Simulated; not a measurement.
Computed with an electronic-structure code (plane waves, PAW, 420 eV cutoff): PBE, scalar-relativistic, no spin polarisation, 8×8×8 k-mesh, Gaussian smearing of 0.05 eV; PAW files: the program's generated set soft_2.

A crystal of composition XSe2, relaxed at this level of theory, gives this pattern between 10° and 80°.

Cu Kα1 powder pattern (kinematic, no thermal factors).
| 2θ (°) | relative intensity |
| --- | --- |
| 21.53 | 50 |
| 24.91 | 1 |
| 35.52 | 100 |
| 41.91 | 26 |
| 51.11 | 17 |
| 56.08 | 11 |
| 63.78 | 36 |
| 68.16 | 8 |
| 75.18 | 11 |
| 79.28 | 8 |

**Question.** Which lattice and cell does the pattern come from?

**Answer.** Cubic, space group Fm-3m (No. 225), a = 7.143 Å, b = 7.143 Å, c = 7.143 Å, α = 90.00°, β = 90.00°, γ = 90.00°. The line positions fix the lattice at most, not the space group, and lines under 1 % of the strongest aren't listed; this is the group of the computed cell.

A compound XSe2 has these computed properties.

```json
{
  "Band gap": "zero (metallic)",
  "Density of states at the Fermi level": "1.6 states/(eV·atom)",
  "Bader charges": "X 1.77; Se -0.88 e",
  "f electrons (orthogonalised atomic orbitals)": "X 0.25",
  "Formation energy from the elements (0 K, uncorrected)": "-1.46 eV/atom",
  "Bulk modulus (Birch–Murnaghan)": "52 GPa",
  "Pressure derivative B0′": "4.1"
}
```

Sites: X on 4a, Se on 8c.

**Question.** Which element is X?
A. Cs
B. Ce
C. La
D. Pr

**Answer.** C. X is La, so the compound is LaSe2.

The start was a prototype's sites filled with these elements, not a measured cell.

For elements this heavy, spin–orbit coupling would shift levels and gaps; it isn't included here. The cell is a metal with an odd number of electrons, and spin polarisation wasn't tried. A displaced or strained copy of the relaxed cell lay 0.5 meV/atom lower, so on this mesh the structure isn't a minimum; in a metal a finer mesh can change so small a difference.

Time and hardware: 9 of the runs behind this (PBE single point; inputs of 3 atoms) took 2.2 to 14 s of wall time each (median 2.3 s), on 2 threads of Arm Neoverse V1. Launch command: `dft run input.yaml --threads 2 --pin off --max-ram 2662MiB --backend cpu --events-out ev --progress --plain --runs-dir out`. The hosts were shared, and the program was a development build.
